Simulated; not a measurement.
**SnS2 (CdI2 type): response to moved atoms and strain**

How does SnS2 (CdI2 type) push back when it is distorted? Each run changes the relaxed cell in one way.

Program: an electronic-structure code. Level of theory: DFT r²SCAN, scalar-relativistic, plane waves, PAW. These are calculated values, not measurements.

### Step 1. The starting structure

It takes space group P-3m1 (No. 164, trigonal). Conventional cell: a = 3.673 Å, b = 3.673 Å, c = 6.275 Å, α = 90.00°, β = 90.00°, γ = 120.00°. Sn (site symmetry -3m) is surrounded by 6 S at 2.58 Å. S (site symmetry 3m) has 3 Sn at 2.58 Å in its first shell of neighbours.

Coordinates:

```xyz
3
Lattice="3.6735 0.0000 0.0000 -1.8367 3.1813 0.0000 0.0000 0.0000 6.2751" Properties=species:S:1:pos:R:3 pbc="T T T"
Sn    0.0000    0.0000    0.0000
S     0.0000    2.1209    1.4619
S     1.8367    1.0604    4.8132
```

An earlier run at r²SCAN left this cell at 24.445 Å³/atom and 0.00 GPa (8×8×4 mesh).

The changes: atom 3 (S) moved 0.12 Å along y; strain e3 = +0.02, atoms carried along; all atoms moved at random (σ = 0.03 Å), cell strained at random (1 %).

### Step 2. Atom 3 (S) moved 0.12 Å along y

input.yaml reads:

```yaml
crystal:
  lattice:
    - [3.6734807018, 0.0, 0.0]
    - [-1.8367403509, 3.1813276081, 0.0]
    - [0.0, 0.0, 6.275105752]
  atoms:
    - { symbol: Sn, position: [0.0, 0.0, 0.0] }
    - { symbol: S, position: [0.3333333333, 0.6666666667, 0.2329618837] }
    - { symbol: S, position: [0.6855267174, 0.3710534347, 0.7670381163] }
basis:
  ecutwfc: 500
  ecutrho_ratio: 4
kpoints:
  mp_grid: { grid: [8, 8, 4] }
hamiltonian:
  xc: r2scan
scf:
  occupations: { method: gaussian, width: 0.05 }
output:
  forces: true
  stress: true
  eigenvalues: true
  write_density: true
  write_potential: true
  elf: true
  volumetric_format: npy
```

Run with:

```bash
dft run input.yaml --threads 4 --pin off --max-ram 7168MiB --backend cpu --events-out ev --progress --plain --runs-dir out
```

Log (excerpt; [...] marks lines left out):

```text
Warning: RAYON_NUM_THREADS=4 ignored (pool sized by the plan → 4); use --threads N
[...]
Pseudopotentials: kind: paw
Pseudopotential: Sn, paw, valence charge 14, recommended cutoff 500 eV (meta_gga), Sn.paw
Pseudopotential: S, paw, valence charge 6, recommended cutoff 500 eV (meta_gga), S.paw
Functional definition: r2SCAN
[...]
Crystal: 3 atoms, lattice volume = 73.334 Å³
Basis set: ecut = 500 eV, 1883 PW (Γ), exchange–correlation on 108×108×192 points (64 copies of the dense FFT grid, shifted against one another)
Bands: 17, of which v1, the nominal top of the filled ones, is band 13 counted from 1 (12 counted from 0)
Symmetry: 2 space group operations
Space group: Cm (ITA 8), of the structure as read, at distance tolerance 4.2e-5 Å
k-points: 78 of 256 (time reversal used)
[...]
SCF iter   1: F=—  HF=-7851.689510 eV  |F-HF|=—  |Δ(HF+E_count)|=         —  Δρ=6.12e-3  dr2=2.23e-2  dr2_τ=1.69e-2  ethr=1.77e-3  ⟨swp⟩=6.2  Hψ=7892  notcnv=0
[...]
SCF iter   6: F=-7851.715795 eV  HF=-7851.715795 eV  |F-HF|=5.13e-8  |Δ(HF+E_count)|=   6.65e-7  Δρ=7.88e-6  dr2=9.77e-8  dr2_τ=3.93e-9  ethr=3.85e-10  ⟨swp⟩=11.1  Hψ=11077  notcnv=0
[...]
SCF converged after 6 iterations
Free energy (F): -7851.715795 eV
[...]
E sigma→0 (E₀):  -7851.715795 eV
Fermi energy:    6.052044 eV
[...]
--- Forces (eV/Å), atoms counted from 1 ---
  atom   1  Sn     0.00000000     0.47068576     0.10230050
  atom   2  S      0.00000000     0.08125571     0.00420589
  atom   3  S      0.00000000    -0.55193699    -0.10650752
[...]
--- Stress (GPa, compression-positive) ---
        0.070700       0.000000       0.000000
        0.000000       0.271349       1.894849
        0.000000       1.894849       0.383273
  P = ⅓ Tr σ = 0.2418 GPa (2.418 kbar)
--- Band table (eV; the first three rows and the last of 78) ---
  k-point 0: bands = ["-16.3901", "-16.3831", "-16.3346", "-16.3110", "-16.3097", "-8.9617", "-7.0055", "-0.0906", "4.3536", "4.7079", "4.9205", "4.9467", "5.0091", "7.6143", "9.3937", "10.8182", "11.2872"]
[...]
```

It took 3.3 s on 4 threads of Intel Xeon 6975P-C (Granite Rapids), shared host; peak memory 0.6 GiB.

In short: volume 24.445 Å³/atom, pressure 0.24 GPa, mesh gap 1.82 eV.

Forces on the atoms, as numbers:

| atom | x (eV/Å) | y (eV/Å) | z (eV/Å) |
| --- | --- | --- | --- |
| Sn1 | 0.000 | 0.471 | 0.102 |
| S2 | 0.000 | 0.081 | 0.004 |
| S3 | 0.000 | -0.552 | -0.107 |

The maps below are laid out on this run's own conventional cell (a, b, c = 6.363, 3.673, 6.275 Å).

Density in a lattice plane of the grid's cell (edges 6.36 and 6.28 Å, at 0.000 of the third edge), which holds Sn and S.

Ten even steps from '0' (0.01 e/Å³) to '9' (16.91 e/Å³):
```
641000000000000000000014
110000000000000000000001
000000000000000000000000
000000000000000000000000
000000000000000000000000
000000000000000000000000
000000000000000000000000
000000000000000000000000
000000000000000000000000
000000000000000000000000
000000000000000000000000
000000000000000000000000
000000000000000000000000
000000000000000000000000
000000000000000000000000
000000000000000000000000
000000000000000000000000
110000000000000000000001
641000000000000000000014
972000000000000000000027
```
Columns run along the first of these edges and rows up along the second, over one cell in 24 and 20 even steps from the bottom left corner. Atoms in the plane (fractional): Sn at (0.00, 0.00), S at (0.33, 0.23), S at (0.69, 0.77).

ELF in the same plane.

Ten even steps from ' ' (0.00) to '@' (0.92):
```
    ..::::....          ..--++********++--::..  
....::::....          ..--**%%%%%%%%%%%%++--::..
::::::::....          ::++%%%%%%****%%@@%%++--::
..........            --**%%%%==....++@@@@##==::
....                  --##%%%%==    ++%%@@##==..
                      --##%%@@%%**##%%@@%%##--..
                      ::**%%@@@@@@@@@@@@%%**::  
                        --##%%@@@@@@@@%%##==..  
                          ::++##%%%%##**--..    
            ..::----..        ::----::          
        ::++##%%%%%%##==..                      
      ::**%%@@@@@@@@@@%%++::                    
    ..==##@@@@@@@@@@@@@@##==..                  
    ::++%%@@@@##**##@@@@%%++..                  
....--**%%@@##::  ..**%%%%++..              ....
..::--**%%@@%%--  ::##%%##++..          ........
::::::==##@@@@##**##%%%%##==..        ....::::::
....::::++##%%%%%%%%%%##++::          ....::::..
    ..::--++**********==::..        ....::::..  
      ::::::::------::......::::------::::::    
```
Columns run along the first of these edges and rows up along the second, over one cell in 24 and 20 even steps from the bottom left corner. Atoms in the plane (fractional): Sn at (0.00, 0.00), S at (0.33, 0.23), S at (0.69, 0.77).

Both are smooth fields of the valence electrons: close to the nuclei they are not physical.

The highest ELF values outside the cores: 0.94 beside S, off the lines to its neighbours, 0.9 Å from S; 0.88 in the shell around S, 0.8 Å from S; 0.87 on the S–Sn line, 0.9 Å from S.

### Step 3. Strain e3 = +0.02, atoms carried along

input.yaml reads:

```yaml
crystal:
  lattice:
    - [3.6734807018, 0.0, 0.0]
    - [-1.8367403509, 3.1813276081, 0.0]
    - [0.0, 0.0, 6.400607867]
  atoms:
    - { symbol: Sn, position: [0.0, 0.0, 0.0] }
    - { symbol: S, position: [0.3333333333, 0.6666666667, 0.2329618837] }
    - { symbol: S, position: [0.6666666667, 0.3333333333, 0.7670381163] }
basis:
  ecutwfc: 500
  ecutrho_ratio: 4
kpoints:
  mp_grid: { grid: [8, 8, 4] }
hamiltonian:
  xc: r2scan
scf:
  occupations: { method: gaussian, width: 0.05 }
output:
  forces: true
  stress: true
  eigenvalues: true
```

Run with:

```bash
dft run input.yaml --threads 4 --pin off --max-ram 7168MiB --backend cpu --events-out ev --progress --plain --runs-dir out
```

Log (excerpt; [...] marks lines left out):

```text
Warning: RAYON_NUM_THREADS=4 ignored (pool sized by the plan → 4); use --threads N
[...]
[... 4 set-up lines as earlier in the session ...]
[...]
Crystal: 3 atoms, lattice volume = 74.801 Å³
Basis set: ecut = 500 eV, 1919 PW (Γ), exchange–correlation on 108×108×192 points (64 copies of the dense FFT grid, shifted against one another)
Bands: 17, of which v1, the nominal top of the filled ones, is band 13 counted from 1 (12 counted from 0)
Symmetry: 12 space group operations
Space group: P-3m1 (ITA 164), of the structure as read, at distance tolerance 4.2e-5 Å
k-points: 35 of 256
[...]
SCF iter   1: F=—  HF=-7851.713759 eV  |F-HF|=—  |Δ(HF+E_count)|=         —  Δρ=6.07e-3  dr2=2.31e-2  dr2_τ=1.56e-2  ethr=1.77e-3  ⟨swp⟩=6.3  Hψ=3502  notcnv=0
[...]
SCF iter   6: F=-7851.737500 eV  HF=-7851.737500 eV  |F-HF|=4.51e-8  |Δ(HF+E_count)|=   5.71e-7  Δρ=7.09e-6  dr2=8.45e-8  dr2_τ=3.37e-9  ethr=3.85e-10  ⟨swp⟩=6.5  Hψ=3086  notcnv=0
[...]
SCF converged after 6 iterations
Free energy (F): -7851.737500 eV
[...]
E sigma→0 (E₀):  -7851.737500 eV
Fermi energy:    5.797456 eV
[...]
--- Forces (eV/Å), atoms counted from 1 ---
  atom   1  Sn    -0.00000000     0.00000000     0.00000000
  atom   2  S      0.00000000    -0.00000000    -0.31922699
  atom   3  S      0.00000000     0.00000000     0.31922699
[...]
--- Stress (GPa, compression-positive) ---
       -0.881180       0.000000       0.000000
       -0.000000      -0.881180      -0.000000
        0.000000      -0.000000      -2.185097
  P = ⅓ Tr σ = -1.3158 GPa (-13.158 kbar)
--- Band table (eV; the first three rows and the last of 35) ---
  k-point 0: bands = ["-16.6067", "-16.6067", "-16.5565", "-16.5350", "-16.5350", "-9.0705", "-7.2272", "-0.3727", "4.4087", "4.4087", "4.6353", "4.7494", "4.7494", "7.3443", "9.2418", "10.8201", "10.8201"]
[...]
```

Run time: 1 s. Hardware: 4 threads of Intel Xeon 6975P-C (Granite Rapids), shared host; peak memory 0.54 GiB.

Result: volume 24.934 Å³/atom, pressure -1.32 GPa, mesh gap 1.80 eV.

Forces on the atoms, as numbers:

```
atom  x (eV/Å)  y (eV/Å)  z (eV/Å)
  S2     0.000     0.000    -0.319
  S3     0.000     0.000     0.319
```

### Step 4. All atoms moved at random (σ = 0.03 Å), cell strained at random (1 %)

input.yaml reads:

```yaml
crystal:
  lattice:
    - [3.655198264, -0.0151674226, -0.0455951069]
    - [-1.8407345053, 3.2134784215, 0.0485664243]
    - [-0.077886381, 0.0508285878, 6.3160575661]
  atoms:
    - { symbol: Sn, position: [-0.0003659488, -0.0053887836, -0.0024672115] }
    - { symbol: S, position: [0.3372597769, 0.6721738307, 0.2320074801] }
    - { symbol: S, position: [0.6631061719, 0.3332149528, 0.7704597314] }
basis:
  ecutwfc: 500
  ecutrho_ratio: 4
kpoints:
  mp_grid: { grid: [8, 8, 4] }
hamiltonian:
  xc: r2scan
scf:
  occupations: { method: gaussian, width: 0.05 }
output:
  forces: true
  stress: true
  eigenvalues: true
```

Run with:

```bash
dft run input.yaml --threads 4 --pin off --max-ram 7168MiB --backend cpu --events-out ev --progress --plain --runs-dir out
```

Log (excerpt; [...] marks lines left out):

```text
Warning: RAYON_NUM_THREADS=4 ignored (pool sized by the plan → 4); use --threads N
[...]
[... 4 set-up lines as earlier in the session ...]
[...]
Crystal: 3 atoms, lattice volume = 73.995 Å³
Basis set: ecut = 500 eV, 1891 PW (Γ), exchange–correlation on 108×120×192 points (64 copies of the dense FFT grid, shifted against one another)
Bands: 17, of which v1, the nominal top of the filled ones, is band 13 counted from 1 (12 counted from 0)
Symmetry: 1 space group operations
Space group: P1 (ITA 1), of the structure as read, at distance tolerance 4.2e-5 Å
k-points: 132 of 256 (time reversal used)
[...]
SCF iter   1: F=—  HF=-7851.703131 eV  |F-HF|=—  |Δ(HF+E_count)|=         —  Δρ=6.10e-3  dr2=2.27e-2  dr2_τ=1.67e-2  ethr=1.77e-3  ⟨swp⟩=6.4  Hψ=13443  notcnv=0
[...]
SCF iter   7: F=-7851.729359 eV  HF=-7851.729359 eV  |F-HF|=3.12e-9  |Δ(HF+E_count)|=   2.21e-8  Δρ=2.84e-6  dr2=1.06e-8  dr2_τ=3.82e-10  ethr=3.85e-10  ⟨swp⟩=5.4  Hψ=8560  notcnv=0
[...]
SCF converged after 7 iterations
Free energy (F): -7851.729359 eV
[...]
E sigma→0 (E₀):  -7851.729359 eV
Fermi energy:    5.930668 eV
[...]
--- Forces (eV/Å), atoms counted from 1 ---
  atom   1  Sn    -0.09476719     0.12372087     0.39068171
  atom   2  S      0.17065583    -0.20154821    -0.13594275
  atom   3  S     -0.07588645     0.07782459    -0.25474433
[...]
--- Stress (GPa, compression-positive) ---
        0.538174       0.344057       0.824652
        0.344057      -0.560637      -0.905135
        0.824652      -0.905135       0.246666
  P = ⅓ Tr σ = 0.0747 GPa (0.747 kbar)
--- Band table (eV; the first three rows and the last of 132) ---
  k-point 0: bands = ["-16.4981", "-16.4892", "-16.4439", "-16.4216", "-16.4165", "-9.0658", "-7.1029", "-0.1543", "4.2985", "4.4730", "4.7840", "4.8544", "4.9040", "7.4985", "9.2565", "10.7338", "11.0910"]
[...]
```

Wall time 4.1 s (4 threads of Intel Xeon 6975P-C (Granite Rapids), shared host); peak memory 0.67 GiB.

Result: volume 24.665 Å³/atom, pressure 0.07 GPa, gap on the mesh 1.83 eV.

Forces on the atoms, as numbers:

```
atom  x (eV/Å)  y (eV/Å)  z (eV/Å)
 Sn1    -0.095     0.124     0.391
  S2     0.171    -0.202    -0.136
  S3    -0.076     0.078    -0.255
```

### Step 5. The distortions side by side

| change | change of free energy (meV/atom) | largest force (eV/Å) | largest change of stress (GPa) |
| --- | --- | --- | --- |
| atom 3 (S) moved 0.12 Å along y | 10.59 | 0.562 | 1.89 |
| strain e3 = +0.02, atoms carried along | 3.36 | 0.319 | 2.19 |
| all atoms moved at random (σ = 0.03 Å), cell strained at random (1 %) | 6.07 | 0.421 | 0.91 |

Moving atom 3 by 0.12 Å meets a restoring force of 0.552 eV/Å along the move, a force constant of about 4.6 eV/Å². The strain e3 = +0.02 changes that stress component by -2.19 GPa (compression positive), a ratio of 109 GPa; that is a secant over a finite strain with the atoms carried along, not the elastic constant. No change lowers the energy by more than 0.5 meV/atom; other distortions weren't tried. No dispersion term is included, so distances between weakly bound layers or units are the least certain numbers.
